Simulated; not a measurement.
# Relaxing palladium (beta-Sn type)

The calculation used DFT, RPBE, plane waves (420 eV) with PAW, scalar-relativistic. (PAW data from PBE, frozen cores regenerated.)

k-point mesh 13×13×9, Fermi-Dirac smearing 0.05 eV, starting moments 0.50 ×2 μB. Cell and atoms relax.

Starting structure:

```
Pd
1.0
    -2.41859    2.41859    1.32055
     2.41859   -2.41859    1.32055
     2.41859    2.41859   -1.32055
Pd
2
Direct
  0.00000 0.00000 0.00000
  0.75000 0.25000 0.50000
```

What cell does the relaxation end in?

Cmcm with a = 2.717 Å, b = 8.894 Å, c = 2.739 Å; 16.55 Å³ per atom against 15.45 at the start (7.1 %).

The cell has left the beta-Sn structure type; it ends in Cmcm.

How much energy does the relaxation gain?

296.7 meV per atom.

The k-point mesh keeps fewer symmetry operations than the starting structure has, so the cell can leave it.

Which magnetic state does it end in?

non-magnetic.

Time and hardware: the RPBE relaxation behind this (2 atoms in its input) took 7.4 min of wall time on 2 threads of Arm Neoverse V2, with a peak memory of 0.64 GiB. The host was shared, and the program was a development build.
